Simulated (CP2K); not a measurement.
Runs of CP2K 2026.2 on CuO. The structure is cubic, space group Pm-3m (No. 221). Conventional cell: a = 2.553 Å, b = 2.553 Å, c = 2.553 Å, α = 90.00°, β = 90.00°, γ = 90.00°. Cu (site symmetry m-3m) has 8 O at 2.21 Å as nearest neighbours. O (site symmetry m-3m) has 8 Cu at 2.21 Å as nearest neighbours. Measurements of this composition are mostly on another form, of space group No. 15.

| level | D3 from the s-dftd3 library (D3_REFERENCE_CODE) | cutoff radius of the dispersion sum (A) | cutoff of the non-local correlation (Ry) | gap on the mesh (eV) | pressure (GPa) |
| --- | --- | --- | --- | --- | --- |
| r2SCAN | - | - | - | none | 15.2 |
| r2SCAN+D3(BJ)+ATM | yes | 20 | - | none | (a) |
| r2SCAN+rVV10 | - | - | 300 | none | 13.3 |
| r2SCAN+D4 | - | 20 | - | none | 13.4 |
| r2SCAN+D3(BJ) | yes | 20 | - | none | (b) |

Alike in all rows: task single point; potentials or basis POTENTIAL_UZH Cu GTH-SCAN-q11, O GTH-SCAN-q6; TZVP-MOLOPT-SCAN-GTH basis; no spin polarisation; cell as given; k mesh 10 × 10 × 10; smearing fermi-dirac 0.05 eV.

Question: Fill in the values left out.

Answer: (a) 12.9; (b) 12.0.

Caveats: the basis of atomic orbitals isn't converged, which shifts pressures, moduli and gaps; an odd number of electrons without spin polarisation forces a metal; a magnetic or distorted state may lie lower; the run has no spin polarisation; semilocal functionals often make such compounds metallic where correlation or magnetic order opens a gap, which also shifts bond lengths; pairwise dispersion overbinds metals, which lowers pressure and volume (some runs).

A gap of «none» marks a metal or a gap under the smearing width.

Run times: 5 timed runs behind this (inputs of 2 atoms) needed 2.9 to 3.8 min of wall time each (median 2.9 min), on 2 threads of Arm Neoverse V1. Among them: r2SCAN+D3(BJ) single point, 2.9 min; r2SCAN single point, 2.9 min; r2SCAN+D4 single point, 2.9 min. Launch command: `OMP_NUM_THREADS=2 cp2k.psmp -i cuo_scf.inp -o cuo_scf.out`. This isn't a like-for-like benchmark. The hosts were shared, so the times are rough.
